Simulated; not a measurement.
The cell below belongs to a search over invented structures; it isn't taken from experiment.

Input and command of a plane-wave DFT calculation:

```yaml
crystal:
  lattice:
    - [3.3376186299, 0.0, 0.0]
    - [-1.668809315, 2.8904625216, 0.0]
    - [0.0, 0.0, 41.45999984]
  atoms:
    - { symbol: Ta, position: [0.0, 0.0, 0.2062906803] }
    - { symbol: Ta, position: [0.3333333333, 0.6666666667, 0.3484425139] }
    - { symbol: S, position: [0.3333333333, 0.6666666667, 0.1690069715] }
    - { symbol: S, position: [0.6666666667, 0.3333333333, 0.2434363279] }
    - { symbol: S, position: [0.0, 0.0, 0.3113402275] }
    - { symbol: S, position: [0.6666666667, 0.3333333333, 0.3857379886] }
  periodic: [true, true, false]
basis:
  ecutwfc: 420
kpoints:
  mp_grid: { grid: [12, 12, 1] }
hamiltonian:
  xc: pbe
  dispersion: d3bj
scf:
  occupations: { method: fermi_dirac, width: 0.15 }
output:
  forces: true
  stress: true
  eigenvalues: true
  write_density: true
  write_potential: true
  elf: true
  volumetric_format: npy
relax:
  adjacent_minimum: "off"
  f_tol: 0.001
  max_steps: 60
  cell: { stress_2d_tol: 0.005 }
```

```bash
dft run input.yaml --threads 1 --pin off --max-ram 2560MiB --backend cpu --events-out ev --progress --plain --runs-dir out
```

Processor: Arm Neoverse V2, 1 thread, on a host shared with other jobs.

Q: How long does it run, and how much memory does it take?

A: About 2.4 min, peak memory 0.6 GiB. It solves 32 bands at 19 k points (after reduction by symmetry) with about 7927 plane waves (on the last cell), in 32 SCF iterations over 6 ionic steps.
